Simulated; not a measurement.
## B started on a Ba site in cubic perovskite BaTiO3, 40 atoms, charge +1

All numbers come from an electronic-structure code (PAW, plane waves, no spin–orbit coupling) at the single k point (¼, ¼, ¼) without its symmetry partners. The atoms were relaxed with PBEsol in a fixed cell; other functionals are single points on those atoms unless said otherwise. The valence top and gap of the host come from its small cell on a dense mesh, with the band extrema sought between the mesh points, lined up by the mean potential, PBEsol gap 1.81 eV, HSE06 gap 3.27 eV, r²SCAN gap 2.22 eV. The charge correction uses an assumed dielectric constant of 300.

Relaxed structure:

```yaml
crystal:
  lattice:
    - [7.94042, 0.00000, 0.00000]
    - [0.00000, 7.94042, 0.00000]
    - [0.00000, 0.00000, 7.94042]
  atoms:
    - { symbol: Ba, position: [0.01199, 0.01221, 0.01204] }
    - { symbol: Ba, position: [0.00627, 0.00649, 0.49283] }
    - { symbol: Ba, position: [0.00627, 0.49300, 0.00632] }
    - { symbol: Ba, position: [0.00643, 0.49597, 0.49580] }
    - { symbol: Ba, position: [0.49278, 0.00649, 0.00632] }
    - { symbol: Ba, position: [0.49576, 0.00664, 0.49580] }
    - { symbol: Ba, position: [0.49576, 0.49598, 0.00646] }
    - { symbol: B, position: [0.61946, 0.61968, 0.61952] }
    - { symbol: Ti, position: [0.26050, 0.26071, 0.26054] }
    - { symbol: Ti, position: [0.26384, 0.26406, 0.74848] }
    - { symbol: Ti, position: [0.26384, 0.74865, 0.26389] }
    - { symbol: Ti, position: [0.25075, 0.75109, 0.75092] }
    - { symbol: Ti, position: [0.74843, 0.26406, 0.26389] }
    - { symbol: Ti, position: [0.75087, 0.25096, 0.75092] }
    - { symbol: Ti, position: [0.75087, 0.75109, 0.25080] }
    - { symbol: Ti, position: [0.77774, 0.77795, 0.77779] }
    - { symbol: O, position: [0.24580, 0.24602, 0.99057] }
    - { symbol: O, position: [0.24105, 0.24126, 0.49409] }
    - { symbol: O, position: [0.25296, 0.74366, 0.98393] }
    - { symbol: O, position: [0.23934, 0.74709, 0.49321] }
    - { symbol: O, position: [0.74345, 0.25317, 0.98394] }
    - { symbol: O, position: [0.74687, 0.23956, 0.49322] }
    - { symbol: O, position: [0.74635, 0.74657, 0.99795] }
    - { symbol: O, position: [0.71323, 0.71344, 0.50499] }
    - { symbol: O, position: [0.99053, 0.24602, 0.24584] }
    - { symbol: O, position: [0.98389, 0.25318, 0.74350] }
    - { symbol: O, position: [0.98389, 0.74367, 0.25301] }
    - { symbol: O, position: [0.99790, 0.74657, 0.74640] }
    - { symbol: O, position: [0.49405, 0.24126, 0.24109] }
    - { symbol: O, position: [0.49317, 0.23956, 0.74692] }
    - { symbol: O, position: [0.49317, 0.74709, 0.23938] }
    - { symbol: O, position: [0.50492, 0.71344, 0.71327] }
    - { symbol: O, position: [0.24580, 0.99075, 0.24584] }
    - { symbol: O, position: [0.25296, 0.98411, 0.74349] }
    - { symbol: O, position: [0.24105, 0.49426, 0.24109] }
    - { symbol: O, position: [0.23933, 0.49338, 0.74692] }
    - { symbol: O, position: [0.74345, 0.98411, 0.25301] }
    - { symbol: O, position: [0.74634, 0.99812, 0.74639] }
    - { symbol: O, position: [0.74687, 0.49339, 0.23938] }
    - { symbol: O, position: [0.71322, 0.50515, 0.71329] }
```

Chemical potentials μ are those of reference phases of the elements at zero temperature by the same functional (the usual solids, diamond for C, grey Sn, and the molecules H2, N2, O2, F2, Cl2, Br2 and S8).

```csv
functional,E(defect) − E(host) − Σ nμ + q·E_VBM (eV),monopole (eV),alignment (eV),formation energy at E_F = VBM (eV),moment (μB),"wall time, shared host"
PBEsol,3.43,0.01,-0.66,2.78,0 (no spin),100 s on NVIDIA H100 (relaxation)
```

Question: Estimate the formation energy and moment that HSE06 gives on these atoms.

Answer: 1.49 eV at E_F = VBM (2.14 eV before the monopole term 0.01 eV and the alignment -0.66 eV), moment 0 (no spin). r²SCAN gives 2.83 eV.

Question: How does the monopole term follow by hand for this cubic cell?

Answer: q²·α·e²/(4πε₀)/(2εL) with the Madelung constant α = 2.837 and e²/4πε₀ = 14.40 eV·Å: 1 × 2.837 × 14.40 / (2 × 300 × 7.940) = 0.01 eV.

HSE06 one-electron levels near the gap (the ten most localised at most), from the host's valence top, not corrected for the charge's images:

```
level (eV)  spin  filling  atoms sharing it  element of the atom with most weight
     -0.26  both     2.00              14.1                                spread
     -0.26  both     2.00              14.1                                spread
     -0.21  both     2.00              17.4                                spread
```

r²SCAN one-electron levels near the gap (the ten most localised at most), from the host's valence top, not corrected for the charge's images:

| level (eV) | spin | filling | atoms sharing it | element of the atom with most weight |
| --- | --- | --- | --- | --- |
| -0.25 | both | 2.00 | 14.1 | spread |
| -0.25 | both | 2.00 | 14.2 | spread |
| -0.20 | both | 2.00 | 17.3 | spread |

All elements are taken at their own reference at once; growth conditions shift these energies, within the limits that competing phases set.

The ideal cubic host may itself distort, and that gain is in these energies.

One k point and a cell of this size can leave errors of several tenths of an eV in such numbers.
